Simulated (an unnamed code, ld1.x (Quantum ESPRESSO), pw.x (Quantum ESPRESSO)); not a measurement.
## From atom to crystal: TM potential for Os

```
Element                 : osmium (Os)
Generator               : ld1.x (Quantum ESPRESSO) 7.5
Type                    : norm-conserving Troullier–Martins (Kleinman–Bylander form)
Functional              : PBE
Relativity              : scalar-relativistic
Frozen core             : [Xe] 4f14
Valence charge          : 8
Reference configuration : 5d6 6s2 6p0
Partial waves           : 6p (bound, empty): rc 3.60 bohr; 5d (bound): rc 1.65 bohr; 6s (bound): rc 1.95 bohr
Local potential         : the s channel
Core correction         : Bessel-smoothed model core inside 1.28 bohr
```

Atomic tests: cutoffs needed: 35 Ry and 60 Ry (the cutoffs (Ry, on a coarse ladder) from which the occupation-weighted sum of valence levels, in a spherical-Bessel basis at the reference potential, stays within 10 and 1 mRy of its value at 400 Ry); ghost test: no extra level below or beside the all-electron valence levels (p, d, s, f tested) (spherical-Bessel basis up to 400 Ry, 20 bohr box); largest excitation error: -649 meV (all-electron minus pseudo) for 5d4 6s0 6p0, out of 7 test configurations.

Crystal test: bcc Os in pw.x 7.5, no spin, 15³ k-points, Fermi–Dirac smearing 0.01 Ry, cutoffs 75/300 Ry. The lattice is a test structure that the element need not adopt, and mesh and smearing are coarse.

pw.x input:

```
&control
  calculation='scf', prefix='x', pseudo_dir='./', outdir='./tmp', tstress=.true., disk_io='none'
/
&system
  ibrav=0, nat=1, ntyp=1, ecutwfc=75, ecutrho=300, nbnd=11,
  occupations='smearing', smearing='fd', degauss=0.01
/
&electrons
  conv_thr=1e-09, mixing_beta=0.4, electron_maxstep=70
/
ATOMIC_SPECIES
Os 1.0 Os.UPF
CELL_PARAMETERS angstrom
  -1.54647133 1.54647133 1.54647133
  1.54647133 -1.54647133 1.54647133
  1.54647133 1.54647133 -1.54647133
ATOMIC_POSITIONS crystal
Os 0.0000 0.0000 0.0000
K_POINTS automatic
15 15 15 0 0 0
```

```bash
pw.x < Os.scf.in > Os.scf.out
```

**Question.** How does the run end?

**Answer.** It converges; the pressure is 10.75 GPa against -0.02 GPa from all-electron LAPW. The largest radius (3.60 bohr) exceeds half the bond length (2.53 bohr), so the spheres overlap, which is one possible source of error among others. This is a poor potential for the solid. The log shows:

```
     number of electrons       =         8.00
     number of Kohn-Sham states=           11
     kinetic-energy cutoff     =      75.0000  Ry
     charge density cutoff     =     300.0000  Ry
     scf convergence threshold =      1.0E-09
     Exchange-correlation= PBE
     number of k points=   120  Fermi-Dirac smearing, width (Ry)=  0.0100
     iteration #  1     ecut=    75.00 Ry     beta= 0.40
     total energy              =     -65.94153127 Ry
     estimated scf accuracy    <       0.02332093 Ry
     iteration #  2     ecut=    75.00 Ry     beta= 0.40
     total energy              =     -65.94233841 Ry
     estimated scf accuracy    <       0.00252588 Ry
     iteration #  3     ecut=    75.00 Ry     beta= 0.40
     total energy              =     -65.94277085 Ry
     estimated scf accuracy    <       0.00008633 Ry
     iteration #  4     ecut=    75.00 Ry     beta= 0.40
     total energy              =     -65.94277491 Ry
     estimated scf accuracy    <       0.00000411 Ry
     iteration #  5     ecut=    75.00 Ry     beta= 0.40
     total energy              =     -65.94277556 Ry
     estimated scf accuracy    <       0.00000009 Ry
     iteration #  6     ecut=    75.00 Ry     beta= 0.40
     total energy              =     -65.94277558 Ry
     estimated scf accuracy    <          3.3E-09 Ry
     iteration #  7     ecut=    75.00 Ry     beta= 0.40
     the Fermi energy is    18.3022 ev
!    total energy              =     -65.94277558 Ry
     estimated scf accuracy    <          1.1E-10 Ry
     smearing contrib. (-TS)   =      -0.00647290 Ry
     The total energy is F=E-TS. E is the sum of the following terms:
     one-electron contribution =      16.90811709 Ry
     hartree contribution      =       1.07244296 Ry
     xc contribution           =     -44.06770431 Ry
     ewald contribution        =     -39.84915841 Ry
     convergence has been achieved in   7 iterations
          total   stress  (Ry/bohr**3)                   (kbar)     P=      107.45
     Message from routine punch:
     Nothing written, as per user request (disk_io='none')
```

Time and hardware: one of the runs behind this took 1.8 s on one thread of Arm Neoverse V1. The machine was shared with other jobs, which can slow a run.
